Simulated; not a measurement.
Input

```yaml
crystal:
  lattice:
    - [-1.4912821995, 1.4912821995, 1.4912821995]
    - [1.4912821995, -1.4912821995, 1.4912821995]
    - [1.4912821995, 1.4912821995, -1.4912821995]
  atoms:
    - { symbol: Ir, position: [0.0, 0.0, 0.0], spin: 0.503 }
hamiltonian:
  xc: pbe
  pseudopotentials:
    kind: paw
    paw:
      Ir: "pseudopotentials/Ir.paw"
basis:
  ecutwfc: 420
  fft_grid_basis: typed
kpoints:
  mp_grid: { grid: [23, 23, 23], shift: [0, 0, 0] }
magnetization:
  spin_polarized: true
scf:
  occupations: { method: fermi_dirac, width: 0.05 }
output:
  stress: true
```

and its output:

```
Engine: dft, aarch64-unknown-linux-gnu
Pseudopotentials: kind: paw
Pseudopotential: Ir, paw, valence charge 17, recommended cutoff 420 eV (normal) 
Functional definition: PBE
  parameter kappa = 0.804
  parameter beta = 0.06672455060314922
  exchange = pbe_x(kappa = kappa, mu = beta*pi^2/3)
  correlation = pbe_c(beta = beta)
Crystal: 1 atoms, lattice volume = 13.266 Å³
Basis set: ecut = 420 eV, 249 PW (Γ)
Bands: 13, of which v1, the nominal top of the filled ones, is band 9 counted from 1 (8 counted from 0)
Symmetry: 48 space group operations
Space group: Im-3m (ITA 229), of the structure as read, at distance tolerance 2.4e-5 Å
Magnetic group: BNS 229.140 (UNI 1642), of the structure as read, at distance tolerance 2.4e-5 Å
k-points: 364 of 12167
Non-local potential: Ir, projectors of the file, l = 0: 3, l = 1: 2, l = 2: 2, l = 3: 1
PAW form: soft (Blöchl's): semilocal exchange-correlation on the pseudo side does not see the compensation charge
PAW one-centre angular grid: Ir, 590 points (default); XC on 64 Gauss nodes
Initial density: superposition of atomic densities (chi_scale 0.1, normalization cell)
Starting moments: Σ|m| = 0.503 μB on 1 of 1 site
Initial wavefunctions: pseudopotential atomic-orbital guess
Functional: x = pbe(κ = 0.804, μ = 0.2195149727645171), c = pbe(β = 0.06672455060314922)
iter 1 solved again at ethr=1.44e-3 eV; its pass at ethr=3.10e-3 eV (dr2=2.45e-1 eV) is discarded
SCF iter   1: F=—  HF=-11934.227997 eV  |F-HF|=—  |Δ(HF+E_count)|=         —  Δρ=2.89e-2 (↑2.89e-2 ↓2.28e-2)  dr2=2.47e-1  dr2_m=1.27e-2  M=0.376 μB ∫|m|=0.376 μB  β_m=0.30  ethr=1.44e-3  ⟨swp⟩=1.0  Hψ=62454  notcnv=0
Mixer restart at iter 1: flushing history
SCF iter   2: F=—  HF=-11934.197934 eV  |F-HF|=—  |Δ(HF+E_count)|=   3.01e-2  Δρ=1.62e-2 (↑1.62e-2 ↓1.08e-2)  dr2=3.49e-2  dr2_m=7.14e-3  M=0.378 μB ∫|m|=0.379 μB  β_m=0.39  ethr=1.44e-3  ⟨swp⟩=2.9  Hψ=15442  notcnv=0
SCF iter   3: F=—  HF=-11934.330374 eV  |F-HF|=—  |Δ(HF+E_count)|=   1.32e-1  Δρ=7.82e-3 (↑7.82e-3 ↓4.15e-3)  dr2=3.17e-3  dr2_m=2.00e-3  M=0.373 μB ∫|m|=0.374 μB  β_m=0.70  ethr=2.05e-4  ⟨swp⟩=2.3  Hψ=15840  notcnv=0
SCF iter   4: F=—  HF=-11934.414868 eV  |F-HF|=—  |Δ(HF+E_count)|=   8.45e-2  Δρ=1.63e-3 (↑1.63e-3 ↓1.08e-3)  dr2=4.86e-4  dr2_m=6.60e-5  M=0.362 μB ∫|m|=0.364 μB  β_m=0.85  ethr=1.86e-5  ⟨swp⟩=2.1  Hψ=19159  notcnv=0  defer=3
SCF iter   5: F=—  HF=-11934.418895 eV  |F-HF|=—  |Δ(HF+E_count)|=   4.03e-3  Δρ=2.31e-4 (↑1.06e-4 ↓2.31e-4)  dr2=8.23e-6  dr2_m=1.86e-6  M=0.357 μB ∫|m|=0.360 μB  β_m=0.85  ethr=2.86e-6  ⟨swp⟩=2.1  Hψ=14573  notcnv=0  defer=3
SCF iter   6: F=—  HF=-11934.418910 eV  |F-HF|=—  |Δ(HF+E_count)|=   1.47e-5  Δρ=7.09e-5 (↑6.06e-5 ↓7.09e-5)  dr2=1.56e-8  dr2_m=5.22e-7  M=0.356 μB ∫|m|=0.359 μB  β_m=0.92  ethr=4.84e-8  ⟨swp⟩=2.3  Hψ=14675  notcnv=0  defer=3
SCF iter   7: F=—  HF=-11934.418910 eV  |F-HF|=—  |Δ(HF+E_count)|=   4.11e-8  Δρ=6.61e-6 (↑6.61e-6 ↓3.35e-6)  dr2=5.82e-9  dr2_m=1.82e-9  M=0.355 μB ∫|m|=0.358 μB  β_m=0.96  ethr=9.15e-11  ⟨swp⟩=2.0  Hψ=15962  notcnv=0  defer=3
SCF iter   8: F=—  HF=-11934.418910 eV  |F-HF|=—  |Δ(HF+E_count)|=   1.11e-8  Δρ=2.31e-6 (↑1.14e-6 ↓2.31e-6)  dr2=2.53e-10  dr2_m=3.37e-10  M=0.355 μB ∫|m|=0.358 μB  β_m=0.98  ethr=3.42e-11  ⟨swp⟩=2.1  Hψ=14409  notcnv=0  defer=3
SCF iter   9: F=-11934.418910 eV  HF=-11934.418910 eV  |F-HF|=0.00e0  |Δ(HF+E_count)|=  1.31e-10  Δρ=9.10e-8 (↑5.11e-8 ↓9.10e-8)  dr2=2.33e-12  dr2_m=5.50e-14  M=0.355 μB ∫|m|=0.358 μB  ethr=1.49e-12  ⟨swp⟩=1.0  Hψ=28185  notcnv=0
SCF 1 converged in 9 iterations: F = -11934.418910 eV  dr2 = 2.33e-12
SCF converged after 9 iterations
Magnetization: 0.3552 μB (8.6776 up, 8.3224 down)
Absolute magnetization: 0.3582 μB (∫|ρ↑−ρ↓|, with the PAW one-centre terms)
Spin contamination: 0.0013 ħ² per cell (⟨S²⟩ above its minimum at these occupations)
Per-site moments (μB) at R_I (Å): [(0.3352689013420431, 1.06547782190729)]
Free energy (F): -11934.418910 eV
Harris-Foulkes:  -11934.418910 eV  (|F-HF|=0.00e0)
Internal energy: -11934.405373 eV  (E = F + TS)
E sigma→0 (E₀):  -11934.412141 eV
Entropy (-TS):   -0.013536 eV (-13.536 meV/atom)
Fermi energy:    27.731838 eV
--- Per-component energies (eV) ---
  E_band       = -48.125877
  E_kinetic    = 628.871359
  E_local      = -993.291181  (includes V_loc(G=0)·N_el)
  E_nonlocal   = 73.934902
  E_hartree    = 388.810965
  E_xc         = -269.538499
  E_vxc        = -302.209598  (∫ρ·V_xc dr)
  E_paw        = -9224.327261  (= ΣΔE_a)
  E_vpaw       = -233.053300  (= ΣTr[D̂ρ^β])
  E_aug_tail   = 0.000069  (compensation charges beyond the density's cutoff)
  E_ewald      = -2538.865727
  E_smearing   = -0.013536  (= −TS)
  E_closure    = 0.000000  (closes the sum)
  Σ components = -11934.418910   (vs F -11934.418910, Δ=0.00e0)
--- Stress (GPa, compression-positive) ---
       53.656293       0.000000      -0.000000
        0.000000      53.656293       0.000000
        0.000000      -0.000000      53.656293
  P = ⅓ Tr σ = 53.6563 GPa (536.563 kbar)
```

Run time: a run of the PBE equation of state behind this took 1.7 s of wall time on 2 threads of Intel Xeon Platinum 8488C (Sapphire Rapids), with a peak memory of 0.33 GiB. The command was `dft run input.yaml --threads 2 --pin off --max-ram 6144MiB --backend cpu --events-out ev --progress --plain --runs-dir out`. The host was shared, so the time is rough. The program was a development build.
